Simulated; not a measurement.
## All-electron card of Rb₃Sb

```
Sb Rb
1.0
     0.00000    4.48316    4.48316
     4.48316    0.00000    4.48316
     4.48316    4.48316    0.00000
Sb Rb
1 3
Cartesian
  0.0000 0.0000 0.0000
  4.4832 4.4832 4.4832
  2.2416 2.2416 2.2416
  6.7247 6.7247 6.7247
```

Atom numbers follow the list: Sb1, Rb2, Rb3, Rb4.

The cell was built from the D03 type and relaxed in the same program, and has space group Fm-3m; it needn't be a known or the stable phase.

Spin–orbit coupling is left out, though it moves levels of the heavy atoms by tenths of an eV or more.

Methods: DFT, PBE, all-electron LAPW, scalar-relativistic; DFT, PBE, PAW with the program's default frozen-core files, scalar-relativistic.

For LAPW: a Γ-centred 9×9×9 k mesh, Fermi–Dirac smearing of 0.08 eV, basis error target 1 meV/atom, no spin polarisation. PAW takes a cutoff of 420 eV at this cell. The runs share mesh, smearing and spin set-up. Values come from LAPW unless marked.

```
Band gap              : 0.42 eV, indirect from X (0.5, 0, 0.5) to Γ
Pressure at this cell : 0.01 GPa
Volume per atom       : 45.05 Å³
```

(1) Löwdin charges (with 0.27 e of the cell spilling out of the atomic basis, so their sizes and signs hang on that basis): what does the calculation give?

(2) Predict this quantity. Bader charges (from the PAW run).

(3) Smallest direct gap on the path: what does the calculation give?

## Answers

(1) Sb1 -1.55, Rb2 0.67, Rb3 0.58 e.

(2) Sb1 -1.93, Rb2 +0.67, Rb3 +0.63 e.

(3) 0.55 eV.

Time and hardware: of two timed runs behind this (inputs of 4 atoms), the shorter needed 22 s of wall time and the longer 26 s, on one thread (processor not recorded). The program was a development build.
